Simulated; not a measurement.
## Relaxing In2Ag

These are results of DFT PBE, scalar-relativistic, plane waves, PAW, not measurements.

The start puts In2Ag on the AlB2 structure type (P6/mmm, No. 191), with Ag in place of Al, In in place of B, at a guessed volume.

The final relaxation ran on this input, with the default PAW datasets:

```yaml
crystal:
  lattice:
    - [5.3320752965, 0.0, 0.0]
    - [-2.6660376483, 4.6177126617, 0.0]
    - [0.0, 0.0, 2.951844506]
  atoms:
    - { symbol: In, position: [0.3333333333, 0.6666666667, 0.5] }
    - { symbol: In, position: [0.6666666667, 0.3333333333, 0.5] }
    - { symbol: Ag, position: [0.0, 0.0, 0.0] }
basis:
  ecutwfc: 420
kpoints:
  mp_grid: { grid: [12, 12, 16] }
hamiltonian:
  xc: pbe
scf:
  occupations: { method: gaussian, width: 0.1 }
output:
  forces: true
  stress: true
  eigenvalues: true
relax:
  adjacent_minimum: "off"
  f_tol: 0.01
  max_steps: 80
  cell: { stress_tol: 0.05 }
```

Launched as:

```bash
dft run input.yaml --threads 1 --pin off --max-ram 2560MiB --backend cpu --events-out ev --progress --plain --runs-dir out
```

Time: 83 s on 1 thread of Arm Neoverse V2 (shared host), peak memory 0.53 GiB.

The program printed at the end:

```
SCF converged after 5 iterations
Free energy (F): -18785.866812 eV
Harris-Foulkes:  -18785.866812 eV  (|F-HF|=0.00e0)
Internal energy: -18785.860156 eV  (E = F + TS)
E sigma→0 (E₀):  -18785.863484 eV
Entropy (-TS):   -0.006656 eV (-2.219 meV/atom)
Fermi energy:    11.383268 eV
--- Per-component energies (eV) ---
  E_band       = -365.335952
  E_kinetic    = 1009.854754
  E_local      = -4960.649127  (includes V_loc(G=0)·N_el)
  E_nonlocal   = 813.175639
  E_hartree    = 2108.961235
  E_xc         = -615.728367
  E_vxc        = -433.373476  (∫ρ·V_xc dr)
  E_paw        = -12207.998957  (= ΣΔE_a)
  E_vpaw       = -1012.266597  (= ΣTr[D̂ρ^β])
  E_aug_tail   = 0.000359  (compensation charges beyond the density's cutoff)
  E_ewald      = -4933.475692
  E_smearing   = -0.006656  (= −TS)
  E_closure    = 0.000000  (closes the sum)
  Σ components = -18785.866812   (vs F -18785.866812, Δ=0.00e0)
--- Forces (eV/Å), atoms counted from 1 ---
  atom   1  In     0.00000000     0.00000000     0.00000000
  atom   2  In     0.00000000     0.00000000     0.00000000
  atom   3  Ag     0.00000000     0.00000000     0.00000000
  max |Σ_I F_I| component: 2.10e-30 eV/Å
--- Stress (GPa, compression-positive) ---
        0.020178       0.000000       0.000000
        0.000000       0.020178       0.000000
        0.000000       0.000000       0.007028
  P = ⅓ Tr σ = 0.0158 GPa (0.158 kbar)
--- Relaxed structure (5 steps of the walk, 5 accepted, 1 SCFs on fresh bases) ---
  F+E_penalty+E_count = -18785.86681199 eV   max|allowed force component| = 1.203e-16 eV/Å   (the final SCF, on the basis selected at the relaxed cell)
  cell:  # Å, volume = 72.3317 Å³
    - [5.256134, 0.000000, 0.000000]
    - [-2.628067, 4.551945, 0.000000]
    - [0.000000, 0.000000, 3.023186]
  atoms:
    - { symbol: In, position: [0.333333, 0.666667, 0.500000] }
    - { symbol: In, position: [0.666667, 0.333333, 0.500000] }
    - { symbol: Ag, position: [0.000000, 0.000000, 0.000000] }
```

Total energies depend on the potentials used, so only differences within one code and one set of settings carry meaning.

The result has space group P6/mmm (No. 191). In has 5 In at 3.02–3.03 Å and 6 Ag at 3.39 Å; Ag has 2 Ag at 3.02 Å and 12 In at 3.39 Å.

Against the elements it lies at 0.13 eV/atom. Formation energies are uncorrected and refer to the elements' standard structures at the same level.

For metals, differences of a few meV/atom aren't resolved.

Symmetry constrained the relaxation, so the result can be a saddle point.